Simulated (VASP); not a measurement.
Crystal: GaF.

```xyz
2
Lattice="0.0000 2.5770 2.5770 2.5770 0.0000 2.5770 2.5770 2.5770 0.0000" Properties=species:S:1:pos:R:3 pbc="T T T"
Ga    1.2885    1.2885    1.2885
F     0.0000    0.0000    0.0000
```

The cell was built by a generator and needn't be a form met in nature.

- Program: VASP 6.6.1
- Task: relaxation of cell and atoms
- Functional: PBE0
- Potentials or basis: VASP PAW PBE potentials, release 64 (Ga_d, F)
- Cutoff: 600 eV
- k mesh: 5 × 5 × 5
- Occupations: fermi-dirac, width 0.05 eV
- Spin: no spin polarisation

At the start: pressure 14.3 GPa; volume 17.11 Å³/atom.

Problem. How do energy, volume and symmetry change on relaxing?

Solution. Over 9 steps the energy falls by 197.3 meV/atom and the volume is 22.73 Å³/atom (+32.8 %); space group F-43m (No. 216, to 0.05 Å).

Step by step:
```
step  energy change (eV)  largest force (eV/Å)  pressure (GPa)  volume (Å³)
   1              0.0000                0.0000           14.25        34.23
   2             -0.3730                0.0000            2.29        42.33
   3             -0.3921                0.0000           -0.78        46.55
   4             -0.3947                0.0000            0.08        45.37
   5             -0.3946                0.0000           -0.18        45.61
   6             -0.3947                0.0000            0.05        45.43
   7             -0.3947                0.0000           -0.08        45.47
   8             -0.3947                0.0000            0.04        45.44
   9             -0.3947                0.0000           -0.03        45.45
```

Final structure:
```yaml
crystal:
  lattice:
    - [0.00000, 2.83258, 2.83258]
    - [2.83258, 0.00000, 2.83258]
    - [2.83258, 2.83258, 0.00000]
  atoms:
    - { symbol: Ga, position: [0.25000, 0.25000, 0.25000] }
    - { symbol: F, position: [0.00000, 0.00000, 0.00000] }
```

Caveat: the k mesh is coarse (spacing up to 0.42 Å⁻¹), so the values aren't converged, least of all with exact exchange; the volume moved by over 15 % at a fixed basis, so the end points are rough; the PAW data sets were made with another functional, which shifts forces and pressure a little.

Timing: the PBE0 cell relaxation behind this (2 atoms in its input) needed 40 min on one MPI rank of Intel Xeon 6975P-C (Granite Rapids). The command was `mpirun -np 1 vasp_std > vasp.out`. The host was shared with other jobs.
